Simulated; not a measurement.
# BiSe: the cost of one run

Program: an electronic-structure code. Level of theory: DFT PBE, scalar-relativistic, plane waves, PAW. These are calculated values, not measurements.

2 further runs of the same task are left out: 2 set aside as unsound or not needed. Runs told in other sessions of the task aren't counted.

**1. The system as given**

It takes space group Fm-3m (No. 225, cubic). Conventional cell: a = 6.163 Å, b = 6.163 Å, c = 6.163 Å, α = 90.00°, β = 90.00°, γ = 90.00°. Bi (site symmetry m-3m) is surrounded by 6 Se at 3.08 Å. Se (site symmetry m-3m) has 6 Bi at 3.08 Å in its first shell of neighbours.

As a file:

```
Bi Se
1.0
     0.00000    3.08129    3.08129
     3.08129    0.00000    3.08129
     3.08129    3.08129    0.00000
Bi Se
1 1
Direct
  0.50000 0.50000 0.50000
  0.00000 0.00000 0.00000
```

This cell was relaxed beforehand with the same method: volume 29.25 Å³/atom, gap on the mesh none (metal).

**2. Bulk reference on the slab's mesh**

Input file input.yaml:

```yaml
crystal:
  lattice:
    - [4.3575994663, 0.0, 0.0]
    - [0.0, 6.1625762646, 0.0]
    - [2.1787997331, 3.0812881323, 2.1787997331]
  atoms:
    - { symbol: Bi, position: [0.0, 0.5, 0.0] }
    - { symbol: Se, position: [0.0, 0.0, 0.0] }
basis:
  ecutwfc: 420
kpoints:
  mp_grid: { grid: [8, 6, 16] }
hamiltonian:
  xc: pbe
scf:
  occupations: { method: gaussian, width: 0.1 }
output:
  forces: true
  stress: true
  eigenvalues: true
  write_density: true
  write_potential: true
  elf: true
  volumetric_format: npy
```

The run is started by

```console
> dft run input.yaml --threads 4 --pin off --max-ram 9216MiB --backend cpu --events-out ev --progress --plain --runs-dir out
```

What time and memory should one allow on 4 threads of Intel Xeon at 2.50GHz (Skylake/Cascade Lake), shared host?

About 11 s, with a peak of 0.56 GiB.
